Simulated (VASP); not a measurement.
The system is ScCl.

```xyz
2
Lattice="3.2729 0.0000 0.0000 0.0000 3.2729 0.0000 0.0000 0.0000 4.7350" Properties=species:S:1:pos:R:3 pbc="T T T"
Sc    0.0000    0.0000    0.0000
Cl    1.6364    1.6364    2.3675
```

The cell was built by a generator and needn't be a form met in nature.

```yaml
Program: VASP 6.6.1
Task: relaxation of cell and atoms
Functional: PBE
Potentials_or_basis: VASP PAW PBE potentials, release 64 (Sc_sv, Cl)
Cutoff: 600 eV
k_mesh: 8 × 8 × 6
Occupations: gaussian, width 0.05 eV
Spin: no spin polarisation
```

At the start: pressure -5.8 GPa; volume 25.36 Å³/atom.

Q: Where does the relaxation end?

A: Over 13 steps the energy falls by 286.3 meV/atom and the volume is 17.48 Å³/atom (-31.1 %); space group Pm-3m (No. 221, to 0.05 Å).

The path:
```
step  energy change (eV)  largest force (eV/Å)  pressure (GPa)  volume (Å³)
   1              0.0000                0.0000           -5.83        50.72
   2             -0.2152                0.0000           -2.95        44.23
   3             -0.2796                0.0000           -0.32        40.40
   4             -0.1796                0.0000           10.11        33.37
   5             -0.2873                0.0000            0.90        39.12
   6             -0.3385                0.0000           -0.17        38.83
   7             -0.4025                0.0000           -1.98        38.29
   8             -0.5583                0.0000           -2.70        36.70
   9             -0.4813                0.0000            5.33        32.97
  10             -0.5670                0.0000           -1.05        35.73
  11             -0.5721                0.0000            0.00        34.93
  12             -0.5724                0.0000           -0.16        35.09
  13             -0.5725                0.0000            0.00        34.95
```

Final structure:
```yaml
crystal:
  lattice:
    - [3.27623, 0.00000, 0.00000]
    - [0.00000, 3.27623, 0.00000]
    - [0.00000, 0.00000, 3.25623]
  atoms:
    - { symbol: Sc, position: [0.00000, 0.00000, 0.00000] }
    - { symbol: Cl, position: [0.50000, 0.50000, 0.50000] }
```

Caveat: the volume moved by over 15 % at a fixed basis, so the end points are rough.

The PBE cell relaxation behind this (2 atoms in its input) took 15 min (wall time) on one MPI rank of Intel Xeon Platinum 8259CL (Skylake/Cascade Lake). Launch command: `mpirun -np 1 vasp_std > vasp.out`. The host was shared, so the time is rough.
